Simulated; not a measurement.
**Relaxing bismuth (dhcp)**

Theory: DFT, revPBE, plane waves (420 eV) with PAW, scalar-relativistic. The PAW files were generated under PBE, with cores re-solved for the functional.

k-point mesh 10×10×3, Fermi-Dirac smearing 0.1 eV, no spin polarisation. Cell and atoms relax.

Starting structure:

```yaml
crystal:
  lattice:
    - [3.5579831475, 0.0, 0.0]
    - [-1.7789915738, 3.081303792, 0.0]
    - [0.0, 0.0, 11.6203729598]
  atoms:
    - { symbol: Bi, position: [0.0, 0.0, 0.0] }
    - { symbol: Bi, position: [0.0, 0.0, 0.5] }
    - { symbol: Bi, position: [0.3333333333, 0.6666666667, 0.25] }
    - { symbol: Bi, position: [0.6666666667, 0.3333333333, 0.75] }
hamiltonian:
  xc: revpbe
  pseudopotentials:
    kind: paw
    paw:
      Bi: "pseudopotentials/Bi.paw"
basis:
  ecutwfc: 420
  fft_grid_basis: typed
kpoints:
  mp_grid: { grid: [10, 10, 3], shift: [0, 0, 0] }
magnetization:
  spin_polarized: false
scf:
  occupations: { method: fermi_dirac, width: 0.1 }
relax:
  max_steps: 60
  f_tol: 0.01
  cell: {}
```

Q: The pressure at the start is 0.7 GPa. By how much does the volume change?

A: From 31.85 to 32.34 Å³ per atom, 1.5 %. The final cell has a = 3.547 Å, c = 11.874 Å (c/a = 3.348).

Q: How much energy does the relaxation gain?

A: 3.1 meV per atom.

The revPBE relaxation behind this (4 atoms in its input) needed 12 s (wall time) on 2 threads (processor not recorded). The program was a development build.
